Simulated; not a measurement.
Level of theory: DFT PBE, scalar-relativistic, plane waves, PAW. All cells share a 420 eV cutoff and Γ-centred k meshes spaced at most about 0.3 Å⁻¹ (about 0.25 or finer for metals, 2π included). No spin polarisation.

Each guess is relaxed in cell and atoms at zero pressure, on a coarse mesh first where it starts far from rest and then on a converged one. The steps can't lower the symmetry of the start, but it can rise. Energies are static (0 K, no zero-point motion).

Two unrelaxed guesses for Ge2Bi2S:

A.

```
CELL_PARAMETERS angstrom
4.84247 0.00000 0.00000
0.00000 4.84247 0.00000
0.00000 0.00000 5.06456
ATOMIC_POSITIONS crystal
Ge 0.50000 0.00000 0.50000
Ge 0.00000 0.50000 0.50000
Bi 0.50000 0.50000 0.00000
Bi 0.00000 0.00000 0.50000
S 0.00000 0.00000 0.00000
```

B.

```
CELL_PARAMETERS angstrom
-2.21137 2.21137 5.96795
2.21137 -2.21137 5.96795
2.21137 2.21137 -5.96795
ATOMIC_POSITIONS crystal
Ge 0.75000 0.25000 0.50000
Ge 0.25000 0.75000 0.50000
Bi 0.34233 0.34233 0.00000
Bi 0.65767 0.65767 0.00000
S 0.00000 0.00000 0.00000
```

Task: Do they relax into the same structure? If not, which is lower?

Result: No. B ends lower, by 0.63 eV/atom. A: P4/mmm at 23.8 Å³/atom → P4/mmm at 31.8 Å³/atom; B: I4/mmm at 23.3 Å³/atom → I4/mmm at 24.5 Å³/atom. The shortest distance is 2.58 Å (Bi–S) in the end of A and 2.73 Å (Ge–Ge) in the end of B. End of A. Conventional cell: a = 5.552 Å, c = 5.151 Å. Ge has 2 Bi at 2.78 Å, 4 Bi at 3.79 Å and 4 S at 3.79 Å; around Bi on its first site lie 8 Ge at 3.79 Å and 4 S at 3.93 Å (long contacts); S is surrounded by 2 Bi at 2.58 Å, 8 Ge at 3.79 Å and 4 Bi at 3.93 Å; 1 more site not described. End of B. Conventional cell: a = 3.860 Å, c = 16.420 Å. Ge has 4 Ge at 2.73 Å and 4 Bi at 3.13 Å; around Bi lie 4 Ge at 3.13 Å, 4 S at 3.18 Å, 1 Bi at 3.28 Å and 4 Bi at 3.86 Å; S is surrounded by 8 Bi at 3.18 Å.

Ends held by symmetry can be saddle points. Neither end is the lowest form computed: that has space group P-3m1 (No. 164) and lies 64 meV/atom below the better end. Even the lowest of the cells shown lies +0.17 eV/atom against the elements. Spin–orbit coupling, which can matter for Bi, is left out. Some types were kept out of the candidates beforehand, so the set may lack a known form.
